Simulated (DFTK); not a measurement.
The system is HfGe.

```
Hf Ge
1.0
     3.59577    0.00000    0.00000
     0.00000    3.59577    0.00000
     0.00000    0.00000    3.59577
Hf Ge
1 1
Direct
  0.00000 0.00000 0.00000
  0.50000 0.50000 0.50000
```

The cell was built by a generator and needn't be a form met in nature.

```yaml
Program: DFTK 0.8.2
Task: single point
Functional: PBE
Potentials_or_basis: dojo.nc.sr.pbe.v0_4_1.standard.upf (PBE)
Cutoff: 1061 eV
k_mesh: 7 × 7 × 7
Occupations: fermi-dirac, width 0.05 eV
Spin: no spin polarisation
```

On this cell: pressure -15.9 GPa; largest force zero by symmetry; band gap on the k mesh none (metal or under the smearing width).

The same run follows on a disturbed copy (atoms moved at random, drawn with an rms of 0.05 Å):

```
Hf Ge
1.0
     3.59577    0.00000    0.00000
     0.00000    3.59577    0.00000
     0.00000    0.00000    3.59577
Hf Ge
1 1
Direct
  0.99665 0.00352 0.01424
  0.49547 0.50426 0.49688
```

Problem. What does the disturbed cell give?

Solution. The energy (extrapolated to zero smearing) moves by +0.7 meV/atom; pressure -15.8 GPa; largest force 0.045 eV/Å; band gap on the k mesh none (metal or under the smearing width).

Forces on the atoms (eV/Å):
```
Hf  -0.003  0.002 -0.045
Ge   0.003 -0.002  0.045
```

Stress tensor (GPa, compression positive):
```
-15.75   0.00   0.00
  0.00 -15.75   0.00
  0.00   0.00 -15.89
```

Caveats: so large a pressure means that the cell lies far from this level's equilibrium, or that cutoff or potentials fall short (some runs).

Cost: of two timed runs behind this (PBE single point; inputs of 2 atoms), the shorter took 2.7 min of wall time and the longer 38 min, on one thread of Intel Xeon Platinum 8375C (Ice Lake). Launch command: `julia --threads=1 run.jl`. The hosts were shared with other jobs, which can slow a run.
